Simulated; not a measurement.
**Eigenvalues along a path: PdSO (1H layer)**

```
Pd O S
1.0
     3.89870    0.00000    0.00000
    -1.94935    3.37637    0.00000
     0.00000    0.00000   17.62190
Pd O S
1 1 1
Direct
  0.00000 0.00000 0.49275
  0.33333 0.66667 0.54602
  0.33333 0.66667 0.45398
```

The layer was relaxed from a prototype, whose stability wasn't tested.

Level of theory: DFT with PBE, scalar-relativistic, in the program; a Γ-centred 12×12×1 k mesh, Fermi–Dirac smearing of 0.02 eV, no spin polarisation. LAPW: all electrons, basis error target 1 meV/atom.

Where bands touch without spin–orbit coupling, it can open a gap.

Path points, in fractions of the reciprocal vectors: Γ (0.000, 0.000, 0.000), M (0.500, 0.000, 0.000), K (0.333, 0.333, 0.000). Levels in eV from the Fermi level; bands 19 to 33, counted from the lowest band of the run. The gap is zero.

```
# k(1/Å) point b19 b20 b21 b22 b23 b24 b25 b26 b27 b28 b29 b30 b31 b32 b33
0.000 Γ -21.80 -13.40 -7.44 -7.44 -6.83 -4.04 -4.04 -2.88 -1.74 -1.74 0.19 0.49 0.49 2.62 4.18
0.133 - -21.79 -13.39 -7.46 -7.41 -6.81 -4.07 -4.03 -2.88 -1.81 -1.75 0.05 0.44 0.57 2.72 4.26
0.266 - -21.78 -13.36 -7.53 -7.32 -6.76 -4.14 -4.00 -2.86 -2.02 -1.81 -0.30 0.33 0.79 2.98 4.48
0.399 - -21.76 -13.32 -7.60 -7.19 -6.69 -4.23 -3.95 -2.86 -2.31 -1.93 -0.73 0.22 1.09 3.35 4.80
0.532 - -21.73 -13.27 -7.65 -7.04 -6.62 -4.33 -3.91 -2.89 -2.63 -2.13 -1.12 0.16 1.42 3.79 5.18
0.665 - -21.71 -13.23 -7.68 -6.88 -6.57 -4.41 -3.87 -3.03 -2.83 -2.34 -1.41 0.15 1.72 4.21 5.42
0.798 - -21.69 -13.20 -7.68 -6.77 -6.53 -4.46 -3.86 -3.23 -2.88 -2.51 -1.57 0.15 1.93 4.51 5.58
0.930 M -21.68 -13.19 -7.68 -6.72 -6.52 -4.48 -3.85 -3.31 -2.89 -2.58 -1.62 0.16 2.01 4.62 5.64
1.007 - -21.68 -13.19 -7.67 -6.73 -6.52 -4.52 -3.80 -3.32 -2.89 -2.59 -1.65 0.14 2.05 4.66 5.66
1.084 - -21.68 -13.19 -7.64 -6.75 -6.51 -4.60 -3.69 -3.36 -2.90 -2.63 -1.72 0.11 2.18 4.77 5.72
1.161 - -21.68 -13.18 -7.59 -6.78 -6.50 -4.69 -3.60 -3.37 -2.90 -2.67 -1.84 0.08 2.34 4.92 5.82
1.237 - -21.68 -13.17 -7.52 -6.81 -6.49 -4.77 -3.62 -3.25 -2.90 -2.71 -2.00 0.07 2.50 5.09 5.96
1.314 - -21.67 -13.17 -7.46 -6.84 -6.48 -4.83 -3.70 -3.09 -2.88 -2.74 -2.19 0.06 2.63 5.22 6.12
1.391 - -21.67 -13.17 -7.41 -6.87 -6.48 -4.87 -3.76 -3.00 -2.80 -2.74 -2.39 0.06 2.72 5.29 6.27
1.468 K -21.67 -13.16 -7.39 -6.88 -6.48 -4.88 -3.78 -2.99 -2.79 -2.59 -2.58 0.06 2.75 5.32 6.37
1.621 - -21.68 -13.17 -7.45 -6.86 -6.48 -4.83 -3.68 -3.08 -2.88 -2.73 -2.19 0.05 2.63 5.25 6.01
1.775 - -21.69 -13.20 -7.56 -6.88 -6.51 -4.70 -3.46 -3.30 -2.89 -2.59 -1.79 0.04 2.28 4.92 5.61
1.928 - -21.71 -13.24 -7.62 -6.99 -6.57 -4.53 -3.67 -2.98 -2.81 -2.34 -1.37 0.03 1.82 4.25 5.38
2.082 - -21.74 -13.30 -7.61 -7.14 -6.66 -4.34 -3.85 -2.87 -2.46 -2.05 -0.91 0.09 1.34 3.60 4.99
2.235 - -21.77 -13.35 -7.55 -7.29 -6.74 -4.18 -3.97 -2.86 -2.10 -1.84 -0.42 0.24 0.91 3.09 4.57
2.389 - -21.79 -13.38 -7.47 -7.40 -6.81 -4.08 -4.03 -2.87 -1.84 -1.76 0.01 0.42 0.60 2.75 4.28
2.542 Γ -21.80 -13.40 -7.44 -7.44 -6.83 -4.04 -4.04 -2.88 -1.74 -1.74 0.19 0.49 0.49 2.62 4.18
```

Timing: the run behind this (3 atoms in its input) took 7.2 min on one thread of Arm Neoverse V1, with a peak memory of 2.2 GiB. The command was `dft run input.yaml --threads 1 --pin off --max-ram 3584MiB --backend cpu --events-out ev --progress --plain --runs-dir out`. The host was shared, so the time is rough. The program was a development build.
